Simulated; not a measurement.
input.yaml

```yaml
crystal:
  lattice:
    - [0.0, 1.9360622002, 1.9360622002]
    - [1.9360622002, 0.0, 1.9360622002]
    - [1.9360622002, 1.9360622002, 0.0]
  atoms:
    - { symbol: Ir, position: [0.0, 0.0, 0.0] }
hamiltonian:
  xc: pbe
  pseudopotentials:
    kind: paw
    paw:
      Ir: "pseudopotentials/Ir.paw"
basis:
  ecutwfc: 420
  fft_grid_basis: typed
kpoints:
  mp_grid: { grid: [14, 14, 14], shift: [0, 0, 0] }
magnetization:
  spin_polarized: false
scf:
  occupations: { method: fermi_dirac, width: 0.2 }
  lower_state_search: "off"
output:
  stress: true
  write_density: true
  write_potential: true
  elf: true
  volumetric_format: npy
```

Output

```
Engine: dft, x86_64-unknown-linux-gnu
Pseudopotentials: kind: paw
Pseudopotential: Ir, paw, valence charge 17, recommended cutoff 420 eV (normal) 
Functional definition: PBE
  parameter kappa = 0.804
  parameter beta = 0.06672455060314922
  exchange = pbe_x(kappa = kappa, mu = beta*pi^2/3)
  correlation = pbe_c(beta = beta)
Crystal: 1 atoms, lattice volume = 14.514 Å³
Basis set: ecut = 420 eV, 283 PW (Γ)
Bands: 13, of which v1, the nominal top of the filled ones, is band 9 counted from 1 (8 counted from 0)
Symmetry: 48 space group operations
Space group: Fm-3m (ITA 225), of the structure as read, at distance tolerance 2.4e-5 Å
k-points: 104 of 2744
Non-local potential: Ir, projectors of the file, l = 0: 3, l = 1: 2, l = 2: 2, l = 3: 1
PAW form: soft (Blöchl's): semilocal exchange-correlation on the pseudo side does not see the compensation charge
PAW one-centre angular grid: Ir, 590 points (default); XC on 64 Gauss nodes
Initial density: superposition of atomic densities (neutral atoms: chi_scale 0, normalization atom), corrected by the library's trained network
Initial wavefunctions: pseudopotential atomic-orbital guess
Functional: x = pbe(κ = 0.804, μ = 0.2195149727645171), c = pbe(β = 0.06672455060314922)
SCF iter   1: F=—  HF=-11935.370521 eV  |F-HF|=—  |Δ(HF+E_count)|=         —  Δρ=4.08e-3  dr2=3.95e-4  ethr=1.77e-3  ⟨swp⟩=5.0  Hψ=6459  notcnv=0
SCF iter   2: F=—  HF=-11935.371217 eV  |F-HF|=—  |Δ(HF+E_count)|=   6.96e-4  Δρ=2.10e-3  dr2=9.96e-5  ethr=2.32e-6  ⟨swp⟩=2.1  Hψ=2712  notcnv=0
SCF iter   3: F=—  HF=-11935.371513 eV  |F-HF|=—  |Δ(HF+E_count)|=   2.96e-4  Δρ=5.85e-4  dr2=2.38e-5  ethr=5.86e-7  ⟨swp⟩=2.0  Hψ=1838  notcnv=0
SCF iter   4: F=—  HF=-11935.371522 eV  |F-HF|=—  |Δ(HF+E_count)|=   8.61e-6  Δρ=8.42e-5  dr2=8.15e-7  ethr=1.40e-7  ⟨swp⟩=2.1  Hψ=1876  notcnv=0
iter 5 did not close the SCF: its close was put off for the readings that it lacked (scf_convergence_deferred on its scf_iter line)
SCF iter   5: F=-11935.371521 eV  HF=-11935.371521 eV  |F-HF|=8.25e-9  |Δ(HF+E_count)|=   2.38e-7  Δρ=2.11e-5  dr2=3.12e-8  ethr=4.79e-9  ⟨swp⟩=2.4  Hψ=1765  notcnv=0
SCF iter   6: F=-11935.371521 eV  HF=-11935.371521 eV  |F-HF|=6.37e-11  |Δ(HF+E_count)|=   2.56e-9  Δρ=1.09e-6  dr2=9.56e-11  ethr=1.84e-10  ⟨swp⟩=4.8  Hψ=6673  notcnv=0
SCF 1 converged in 6 iterations: F = -11935.371521 eV  dr2 = 9.56e-11
SCF converged after 6 iterations
Free energy (F): -11935.371521 eV
Harris-Foulkes:  -11935.371521 eV  (|F-HF|=6.37e-11)
Internal energy: -11935.234537 eV  (E = F + TS)
E sigma→0 (E₀):  -11935.303029 eV
Entropy (-TS):   -0.136984 eV (-136.984 meV/atom)
Fermi energy:    24.962594 eV
--- Per-component energies (eV) ---
  E_band       = -94.181949
  E_kinetic    = 622.495724
  E_local      = -1093.216491  (includes V_loc(G=0)·N_el)
  E_nonlocal   = 72.584002
  E_hartree    = 417.823463
  E_xc         = -267.819828
  E_vxc        = -299.898597  (∫ρ·V_xc dr)
  E_paw        = -9223.351556  (= ΣΔE_a)
  E_vpaw       = -231.793946  (= ΣTr[D̂ρ^β])
  E_aug_tail   = 0.000054  (compensation charges beyond the density's cutoff)
  E_ewald      = -2463.749906
  E_smearing   = -0.136984  (= −TS)
  E_closure    = 0.000000  (closes the sum)
  Σ components = -11935.371521   (vs F -11935.371521, Δ=0.00e0)
--- Stress (GPa, compression-positive) ---
        0.971877      -0.000000       0.000000
       -0.000000       0.971877       0.000000
       -0.000000      -0.000000       0.971877
  P = ⅓ Tr σ = 0.9719 GPa (9.719 kbar)
--- Band table (eV; the first three rows and the last of 104) ---
  k-point 0: bands = ["-67.7799", "-24.2894", "-24.2894", "-24.2894", "14.1522", "21.2732", "21.2732", "21.2732", "23.8593", "23.8593", "38.6838", "44.0504", "44.0504"]
  k-point 1: bands = ["-67.7771", "-24.3265", "-24.2945", "-24.2945", "14.3737", "21.1575", "21.3667", "21.3667", "23.7999", "23.7999", "39.0609", "43.0579", "44.4155"]
  k-point 2: bands = ["-67.7690", "-24.4294", "-24.3088", "-24.3088", "14.9991", "20.8931", "21.5842", "21.5842", "23.7070", "23.7070", "40.0159", "41.2716", "45.4616"]
  k-point 103: bands = ["-67.7021", "-24.8121", "-24.7204", "-24.5639", "18.8577", "19.6949", "21.0034", "23.4434", "26.4431", "32.9750", "32.9796", "34.6230", "38.0025"]
```

Launched by

```sh
dft run input.yaml --threads 1 --pin off --max-ram 3584MiB --backend cpu --events-out ev --progress --plain --runs-dir out
```

On 1 thread of Intel(R) Xeon(R) Platinum 8259CL CPU @ 2.50GHz (Skylake/Cascade Lake) (shared host) this took about 2.9 s of wall time and 2.9 s of CPU time.
